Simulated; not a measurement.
**Zn3CdS4: phonons across the zone**

Theory: DFT PBE, scalar-relativistic, plane waves, PAW. Cutoff 420 eV, 12×12×2 k-points (Γ-centred), fixed occupations. No spin polarisation. Phonons by linear response, acoustic sum rule imposed.

The cell, relaxed at this level:
```xyz
8
Lattice="3.9198 0.0000 0.0000 -1.9599 3.3947 0.0000 0.0000 0.0000 12.9605" Properties=species:S:1:pos:R:3 pbc="T T T"
Zn    0.0000    2.2631    6.5149
Zn    1.9599    1.1316    3.3956
Zn    1.9599    1.1316    9.6272
Cd    0.0000    2.2631    0.0831
S     0.0000    2.2631    2.6335
S     0.0000    2.2631    8.8749
S     1.9599    1.1316    5.7553
S     1.9599    1.1316   11.9768
```

It was reached by relaxing an invented guess, and it needn't be the stable form of this composition. The q mesh is coarse, so values between its points are rough.

Force constants from linear response on a 2×2×1 q mesh.

**Question.** Is the structure dynamically stable on the q mesh?

**Answer.** Yes, on this mesh: no mode is imaginary.

**Question.** Give the frequencies (cm⁻¹) at the zone-boundary points of high symmetry (interpolated where a point lies off the q mesh).

**Answer.**
```tsv
point	q	frequencies
M	0.500 0.000 0.000	43 60 74 75 83 87 91 102 151 171 182 185 253 261 266 267 278 279 280 288 295 299 303 316
K	0.333 0.333 0.000	47 60 83 87 90 123 130 132 148 153 170 170 263 270 271 275 281 282 284 289 293 294 300 303
A	0.000 0.000 0.500	26 26 29 29 55 55 66 66 66 71 157 170 242 242 246 246 249 249 254 254 300 319 321 328
L	0.500 0.000 0.500	43 60 75 76 82 88 91 98 154 171 182 185 253 260 266 268 278 278 282 287 294 299 305 316
H	0.333 0.333 0.500	50 65 83 84 85 124 129 130 151 154 169 170 263 269 271 275 279 281 286 291 293 295 300 302
```

Cost: the PBE phonon run behind this needed 16 min of wall time on 4 threads of AMD EPYC 7R43 (Zen 3), with a peak memory of 3.2 GiB. Launch command: `dft run input.yaml --threads 4 --pin off --max-ram 8192MiB --backend cpu --events-out ev --progress --plain --runs-dir out`. The host was shared with other jobs. The program was a development build.
